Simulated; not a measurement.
**Is this SiTe2 structure stable?**

The cell was found from a structure generator's guess, not taken from experiment.

Level of theory: DFT PBE+D3(BJ), scalar-relativistic, plane waves, PAW. Settings of the last relaxation (3-atom cell): 420 eV, 12×12×12 k points, Gaussian smearing of 0.10 eV, no spin polarisation.

```
Si Te
1.0
     1.87419    1.08206    6.49563
    -1.87419    1.08206    6.49563
     0.00000   -2.16412    6.49563
Si Te
1 2
Direct
  0.50000 0.50000 0.50000
  0.25050 0.25050 0.25050
  0.74950 0.74950 0.74950
```

The zero of energy is the elements' standard structures at the same level; no fitted shifts are applied.

Question: These tests were run: energy against the elements; phonons on a 2×2×2 q mesh; elastic tensor. What do they show?

Answer:

```tsv
test	result
energy against the elements	+0.04 eV/atom
phonons on a 2×2×2 q mesh	no imaginary mode on the mesh
elastic tensor	least eigenvalue 6 GPa
```

It fails one test: energy against the elements. It may still be a metastable minimum. Undecided within the accuracy: elastic tensor.

For metals, differences of a few meV/atom aren't resolved. Spin–orbit coupling, which can matter for Te, is left out. The run for the phonons used a 12×12×12 k mesh and Fermi–Dirac smearing of 0.15 eV. The run for the elastic tensor used a 12×12×12 k mesh and Fermi–Dirac smearing of 0.15 eV.

Wall-clock times, where recorded: PBE+D3(BJ) single point (3 atoms), 0.79 s; PBE+D3(BJ) cell relaxation (3 atoms), 19 s; PBE+D3(BJ) elastic-constant run (3 atoms), 2.7 min; PBE+D3(BJ) phonon run, 8.3 min. They ran on 4 threads of Intel Xeon 6975P-C (Granite Rapids). Each time covers all that its run computed. The hosts were shared, and the program was a development build.
